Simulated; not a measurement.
**LaNi5: input and output**

The input, for the program (plane waves, PAW):

```yaml
crystal:
  lattice:
    - [4.96204, 0.0, 0.0]
    - [-2.48102, 4.297256, 0.0]
    - [0.0, 0.0, 4.003577]
  atoms:
    - { symbol: Ni, position: [0.3333, 0.6667, 0.0] }
    - { symbol: Ni, position: [0.6666, 0.3333, 0.0] }
    - { symbol: La, position: [0.0, 0.0, 0.0] }
    - { symbol: Ni, position: [0.5, 0.0, 0.5] }
    - { symbol: Ni, position: [0.5, 0.5, 0.5] }
    - { symbol: Ni, position: [0.0, 0.5, 0.5] }
  symmetry: { tolerance: 0.0003 }
kpoints:
  mp_grid: { grid: [8, 8, 8], shift: [0, 0, 0] }
  band_path:
    path:
      - [0.0, 0.0, 0.0]
      - [0.49999986, 1.9e-07, 0.0]
      - [0.33333324, 0.33333362, 0.0]
      - [0.0, 0.0, 0.0]
      - [0.0, 0.0, 0.5]
      - [0.49999986, 1.9e-07, 0.5]
      - [0.33333324, 0.33333362, 0.5]
      - [0.0, 0.0, 0.5]
      - [0.49999986, 1.9e-07, 0.5]
      - [0.49999986, 1.9e-07, 0.0]
      - [0.33333324, 0.33333362, 0.5]
    npoints: 6
magnetization:
  spin_polarized: false
scf:
  occupations: { method: fermi_dirac }
  lower_state_search: "off"
  max_iter: 200
hamiltonian:
  pseudopotentials: { kind: paw }
  xc: pbe
basis:
  ecutwfc: 420
  fft_grid_basis: typed
output:
  forces: true
  stress: true
  eigenvalues: true
  bader: true
  populations: true
  elf: true
  write_potential: true
  volumetric_format: npy
  dos:
    e_range: [-12, 8]
    de: 0.05
    projected: { site_lists: { La: [La], Ni: [Ni] } }
checkpoint:
  read: saved_state
```

The run starts from an earlier solution of this cell. 

Excerpt of what it printed:

```
Warning: the atoms were moved onto the symmetric positions of the space group found under crystal.symmetry.tolerance 3.0e-4 (fractional; no operation is sought that the atoms, as they stand in a round, miss by more than twice it, and no atom is moved by as much as it), and the run uses the moved positions.
La: projections on atomic orbitals take those of the free atom [Kr 4d10] 4f0 5s2 5p6 5d1 6s2, of charge +0.00 (hamiltonian.pseudopotentials.projection_atoms); the dataset's partial waves leave at most 1.9e-5 of an orbital's norm unspanned inside its sphere
Pseudopotentials: kind: paw
Pseudopotential: Ni, paw, valence charge 18, recommended cutoff 420 eV (normal), Ni.paw
Pseudopotential: La, paw, valence charge 11, recommended cutoff 420 eV (normal), La.paw
Functional definition: PBE
  exchange = pbe_x(kappa = kappa, mu = beta*pi^2/3)
  correlation = pbe_c(beta = beta)
Crystal: 6 atoms, lattice volume = 85.369 Å³
Basis set: ecut = 420 eV, 1675 PW (Γ), exchange–correlation on 72×72×54 points (8 copies of the dense FFT grid, shifted against one another)
Bands: 61, of which v1, the nominal top of the filled ones, is band 51 counted from 1 (50 counted from 0)
Symmetry: 24 space group operations
Space group: P6/mmm (ITA 191), of the structure as read, at distance tolerance 1.3e-3 Å
k-points: 50 of 512
Initial density: read from a saved state, or passed on in memory by an earlier SCF of this step, an earlier step, the calling program or the single point that the run made first
Functional: x = pbe(κ = 0.804, μ = 0.2195), c = pbe(β = 0.0667)
Free energy (F): -35450.4564 eV
Harris-Foulkes:  -35450.4564 eV  (|F-HF|=5.52e-9)
Internal energy: -35450.2040 eV  (E = F + TS)
E sigma→0 (E₀):  -35450.3302 eV
Entropy (-TS):   -0.2524 eV (-42.063 meV/atom)
Fermi energy:    16.1171 eV
--- Stress (GPa, compression-positive) ---
        2.0762       0.0000       0.0000
        0.0000       2.0762       0.0000
        0.0000       0.0000      -0.0852
  P = ⅓ Tr σ = 1.3557 GPa (13.557 kbar)
--- Löwdin populations: 6 sites ---
  site symbol       q [e]
     0     Ni     17.7111
     1     Ni     17.7111
     2     La     11.4311
     3     Ni     17.7505
     4     Ni     17.7505
     5     Ni     17.7505
  spilling = 0.0089 (of n_electrons = 101.0000)
--- Bader charges: 6 sites ---
  site symbol  charge [e]  shift [e]
     0     Ni     -0.2705     0.0001
     1     Ni     -0.2705     0.0001
     2     La      1.3701     0.0000
     3     Ni     -0.2764     0.0001
     4     Ni     -0.2764     0.0001
     5     Ni     -0.2764     0.0001
```

Origin: a known structure type with other elements, at an estimated volume, so it need not be a known compound. Caveats: no spin polarisation, so a magnetic state may lie lower; f levels without a U or exact exchange are poorly placed.

The run behind this (6 atoms in its input) took 62 s on one thread (processor not recorded). The program was a development build.
